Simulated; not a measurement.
All numbers below come from DFT PBE, scalar-relativistic, plane waves, PAW. All cells share a 420 eV cutoff and Γ-centred k meshes spaced at most about 0.3 Å⁻¹ (2π included). No spin polarisation.

All energies are static (0 K, no zero-point motion).

**Question.** Order these relaxed structures of Mg3ZnS4 by energy, lowest first, with the energy over the lowest of them.
A.

Space group P4/mmm (No. 123). a = 3.677 Å, b = 3.677 Å, c = 10.397 Å, α = 90.00°, β = 90.00°, γ = 90.00°
```csv
atom,site,symmetry,x,y,z
Mg,2g,4mm,0.0000,0.0000,0.7527
Mg,1d,4/mmm,0.5000,0.5000,0.5000
Zn,1c,4/mmm,0.5000,0.5000,0.0000
S,1a,4/mmm,0.0000,0.0000,0.0000
S,2h,4mm,0.5000,0.5000,0.2464
S,1b,4/mmm,0.0000,0.0000,0.5000
```

B.

Space group P-43m (No. 215). a = 5.635 Å, b = 5.635 Å, c = 5.635 Å, α = 90.00°, β = 90.00°, γ = 90.00°
| atom | site | symmetry | x | y | z |
| --- | --- | --- | --- | --- | --- |
| Mg | 3c | -42.m | 0.5000 | 0.0000 | 0.5000 |
| Zn | 1a | -43m | 0.0000 | 0.0000 | 0.0000 |
| S | 4e | .3m | 0.2441 | 0.7559 | 0.7559 |

**Answer.** B (0 meV/atom), A (66 meV/atom). Counting S atoms around Mg and Zn (those within 1.25 times the shortest such distance or 1.15 times the sum of covalent radii, 1.27 where that leaves under three): B has Mg 4, Zn 4; A has Mg 6, Zn 6. Both come from invented guesses. Shaken at random and relaxed again, A came back. Shaken at random and relaxed again, B came back.

Cells without such a test can be saddle points. Some structure types and database cells were kept out of the candidates from the start, so a known form may be missing.
